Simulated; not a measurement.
# Relaxing Hf3Cr

Computed with DFT PBE, scalar-relativistic, plane waves, PAW.

The start puts Hf3Cr on the ReO3 structure type (Pm-3m, No. 221), with Cr in place of Re, Hf in place of O, at a guessed volume.

The final relaxation ran on this input, with the default PAW datasets:

```yaml
crystal:
  lattice:
    - [4.8711758354, 0.0, 0.0]
    - [0.0, 4.8711758354, 0.0]
    - [0.0, 0.0, 4.8711758354]
  atoms:
    - { symbol: Hf, position: [0.5, 0.0, 0.0] }
    - { symbol: Hf, position: [0.0, 0.5, 0.0] }
    - { symbol: Hf, position: [0.0, 0.0, 0.5] }
    - { symbol: Cr, position: [0.0, 0.0, 0.0] }
basis:
  ecutwfc: 420
kpoints:
  mp_grid: { grid: [10, 10, 10] }
hamiltonian:
  xc: pbe
scf:
  occupations: { method: gaussian, width: 0.1 }
output:
  forces: true
  stress: true
  eigenvalues: true
relax:
  adjacent_minimum: "off"
  f_tol: 0.01
  max_steps: 80
  cell: { stress_tol: 0.05 }
```

Launched as:

```bash
dft run input.yaml --threads 1 --pin off --max-ram 2560MiB --backend cpu --events-out ev --progress --plain --runs-dir out
```

The run took 91 s on 1 thread of Arm Neoverse V2, on a shared host, peak memory 0.56 GiB.

End of the output:

```
SCF converged after 7 iterations
Free energy (F): -50536.915552 eV
Harris-Foulkes:  -50536.915552 eV  (|F-HF|=7.28e-12)
Internal energy: -50536.883384 eV  (E = F + TS)
E sigma→0 (E₀):  -50536.899468 eV
Entropy (-TS):   -0.032168 eV (-8.042 meV/atom)
Fermi energy:    12.321497 eV
--- Per-component energies (eV) ---
  E_band       = -744.682401
  E_kinetic    = 1615.538282
  E_local      = -23001.284139  (includes V_loc(G=0)·N_el)
  E_nonlocal   = -3648.142904
  E_hartree    = 10621.313126
  E_xc         = -1035.832963
  E_vxc        = -971.094014  (∫ρ·V_xc dr)
  E_paw        = -21983.233139  (= ΣΔE_a)
  E_vpaw       = 4017.673653  (= ΣTr[D̂ρ^β])
  E_aug_tail   = 0.000377  (compensation charges beyond the density's cutoff)
  E_ewald      = -13105.242023
  E_smearing   = -0.032168  (= −TS)
  E_closure    =  0.000000  (closes the sum)
  Σ components = -50536.915552   (vs F -50536.915552, Δ=0.00e0)
--- Forces (eV/Å), atoms counted from 1 ---
  atom   1  Hf     0.00000000     0.00000000     0.00000000
  atom   2  Hf     0.00000000     0.00000000     0.00000000
  atom   3  Hf     0.00000000     0.00000000     0.00000000
  atom   4  Cr     0.00000000     0.00000000     0.00000000
  max |Σ_I F_I| component: 3.02e-30 eV/Å
--- Stress (GPa, compression-positive) ---
       -0.000601       0.000000       0.000000
        0.000000      -0.000601       0.000000
        0.000000       0.000000      -0.000601
  P = ⅓ Tr σ = -0.0006 GPa (-0.006 kbar)
--- Relaxed structure (3 steps of the walk, 3 accepted, 1 SCFs on fresh bases) ---
  F+E_penalty+E_count = -50536.91555223 eV   max|allowed force component| = 1.397e-29 eV/Å   (the final SCF, on the basis selected at the relaxed cell)
  cell:  # Å, volume = 116.2030 Å³
    - [4.879842, 0.000000, 0.000000]
    - [0.000000, 4.879842, 0.000000]
    - [0.000000, 0.000000, 4.879842]
  atoms:
    - { symbol: Hf, position: [0.5, 0.000000, 0.000000] }
    - { symbol: Hf, position: [0.000000, 0.5, 0.000000] }
    - { symbol: Hf, position: [0.000000, 0.000000, 0.5] }
    - { symbol: Cr, position: [0.000000, 0.000000, 0.000000] }
```

Total energies depend on the potentials used, so only differences within one code and one set of settings carry meaning.

The result has space group Pm-3m (No. 221). Around Hf lie 2 Cr at 2.44 Å; Cr is coordinated by 6 Hf at 2.44 Å.

Against the elements it lies at 1.23 eV/atom. The zero of energy is the elements' standard structures at the same level; no fitted shifts are applied.

For metals, differences of a few meV/atom aren't resolved. Spin–orbit coupling is left out.

A structure relaxed within its symmetry needn't be a true minimum.